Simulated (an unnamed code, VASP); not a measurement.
## InP in VASP and in the unnamed code

```xyz
16
Lattice="0.0000 5.7100 5.7100 5.7100 0.0000 5.7100 5.7100 5.7100 0.0000" Properties=species:S:1:pos:R:3 pbc="T T T"
In    0.0000    0.0000    0.0000
In    2.8550    2.8550    0.0000
In    2.8550    0.0000    2.8550
In    5.7100    2.8550    2.8550
In    0.0000    2.8550    2.8550
In    2.8550    5.7100    2.8550
In    2.8550    2.8550    5.7100
In    5.7100    5.7100    5.7100
P     2.8550    2.8550    2.8550
P     5.7100    5.7100    2.8550
P     5.7100    2.8550    5.7100
P     8.5650    5.7100    5.7100
P     2.8550    5.7100    5.7100
P     5.7100    8.5650    5.7100
P     5.7100    5.7100    8.5650
P     8.5650    8.5650    8.5650
```

Alike in both runs: task electric field gradients; functional PBE; k mesh 4 × 4 × 4; occupations fermi-dirac, width 0.05 eV; no spin polarisation.

|  | VASP | unnamed code |
| --- | --- | --- |
| version | VASP 6.6.1 | unnamed code |
| potentials or method | VASP PAW PBE potentials, release 64 (In_d, P) | plane-wave PAW, scalar-relativistic |
| plane-wave cutoff (eV) | 520 | 420 |
| valence electrons in the cell | 144 | 144 |

|  | VASP | unnamed code | unnamed code less VASP |
| --- | --- | --- | --- |
| Vzz of the field gradient on the site that differs most (V/Å²) | 0.0 | 0.0 | 0.00 |

The unnamed code warned: «gradients_without_spin_orbit».

Cost of the runs:

- unnamed code: 47 s of wall time on 1 thread of an Arm Neoverse V2, started by `dft run input.yaml --threads 1 --pin off --max-ram 2560MiB --backend cpu --events-out ev --progress --plain --runs-dir out`.

Each run was timed once on a host shared with other jobs, which can slow it. A time includes anything else that the run computed. The unnamed code was a development build. These times show the scale of the cost.
